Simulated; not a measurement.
**Is this structure of TeH2S3 stable?**

Atoms and cell were relaxed at zero pressure (27.6 % in volume from the start). The relaxed cell:

```
CELL_PARAMETERS angstrom
3.48765 5.55304 -0.20014
3.48765 -5.55304 -0.20014
3.68644 0.00000 -7.25214
ATOMIC_POSITIONS crystal
H 0.32285 0.93750 0.85805
H 0.93750 0.32285 0.35805
S 0.80619 0.13202 0.53565
S 0.13202 0.80619 0.03565
H 0.04693 0.35375 0.86506
H 0.35375 0.04693 0.36506
Te 0.62971 0.81091 0.42683
Te 0.81091 0.62971 0.92683
S 0.79362 0.23621 0.97274
S 0.23621 0.79362 0.47274
S 0.46849 0.46421 0.70066
S 0.46421 0.46849 0.20066
```

Space group Cc (No. 9); conventional cell a = 6.987 Å, b = 11.106 Å, c = 7.600 Å, α = 90.00°, β = 112.36°, γ = 90.00°.

Computed with plane-wave PAW DFT: r2SCAN, 500 eV cutoff, 4×4×4 Γ-centred mesh, fermi-dirac occupations of width 0.100 eV. Spin: none; no U, no spin-orbit coupling.

Problem. What is its formation energy?

Solution. -0.004 eV an atom at 0 K against the elements' lowest computed crystals and the free molecules of gases, with no empirical correction.

Problem. Is it stable against splitting into other phases?

Solution. Among the phases that we computed and relaxed alike, the lowest mixture with other formulas is 33 % S + 17 % Te + 50 % H$_{2}$S (shares of atoms). The cell lies 81 meV an atom above it, so it would gain by splitting into them.

The start was: a known structure type with other elements put in, at an estimated volume. An invented cell need not be a known compound.

Caveats: differences under 20 meV an atom lie within the error of meshes and cutoff; the relaxation keeps the start's symmetry, so a distorted cell may lie lower; zero-point energy is left out, some tens of meV an atom in hydrides, and rivals outside our set may lie lower; no dispersion correction, which matters between weakly bound layers; no spin-orbit coupling, which can move compounds of heavy elements by tens of meV.

Time and hardware: the run behind this (12 atoms in its input) took 25 min of wall time on 2 threads of Arm Neoverse N1, with a peak memory of 1.2 GiB. Command: `dft run input.yaml --threads 2 --pin off --max-ram 3584MiB --backend cpu --events-out ev --progress --plain --runs-dir out`. The host was shared, and the program was a development build.
